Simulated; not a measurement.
## How settings move the results for LuP

```xyz
2
Lattice="0.0000 2.7625 2.7625 2.7625 0.0000 2.7625 2.7625 2.7625 0.0000" Properties=species:S:1:pos:R:3 pbc="T T T"
Lu    0.0000    0.0000    0.0000
P     2.7625    2.7625    2.7625
```

Atom numbers follow the list: Lu1, P2.

The structure comes from a relaxation in the same program, started in the rocksalt type, and has space group Fm-3m. Whether it is a known phase or the ground state wasn't checked.

Spin–orbit coupling is left out, though it moves levels of the heavy atoms by tenths of an eV or more.

Theory: DFT, PBE, PAW with the program's default frozen-core files, scalar-relativistic.

Numerical set-up: a Γ-centred 12×12×12 k mesh, Fermi–Dirac smearing of 0.05 eV, cutoff 420 eV, no spin polarisation. One setting is then changed at a time.

P includes the program's estimate of the Pulay (finite-basis) term, listed apart; without it the pressure would be far more sensitive to the cutoff.

```json
{"PAW cutoff (eV)": "420 (base)", "free energy less the base's (meV/atom)": "0.0", "P (GPa)": "0.00", "Pulay term in P (GPa)": "0.04"}
{"PAW cutoff (eV)": "200", "free energy less the base's (meV/atom)": "4240", "P (GPa)": "2.20", "Pulay term in P (GPa)": "153.36"}
{"PAW cutoff (eV)": "250", "free energy less the base's (meV/atom)": "?", "P (GPa)": "?", "Pulay term in P (GPa)": "31.71"}
{"PAW cutoff (eV)": "300", "free energy less the base's (meV/atom)": "37.5", "P (GPa)": "0.33", "Pulay term in P (GPa)": "2.87"}
{"PAW cutoff (eV)": "500", "free energy less the base's (meV/atom)": "-0.7", "P (GPa)": "0.00", "Pulay term in P (GPa)": "0.01"}
{"PAW cutoff (eV)": "600", "free energy less the base's (meV/atom)": "-0.8", "P (GPa)": "-0.01", "Pulay term in P (GPa)": "0.00"}
```

(1) Fill in "P (GPa)" for the row "250".

(2) Give the missing entry: row "250", column "free energy less the base's (meV/atom)".

Answers

(1) 1.25.

(2) 487.

Timing: 6 timed runs behind this (inputs of 2 atoms) took 4.2 to 13 s of wall time each (median 5.7 s), on one thread of AMD EPYC 9R14 (Zen 4) or Arm Neoverse V1. Launch command: `dft run input.yaml --threads 1 --pin off --max-ram 2048MiB --backend cpu --events-out ev --progress --plain --runs-dir out`. The hosts were shared with other jobs. The program was a development build.
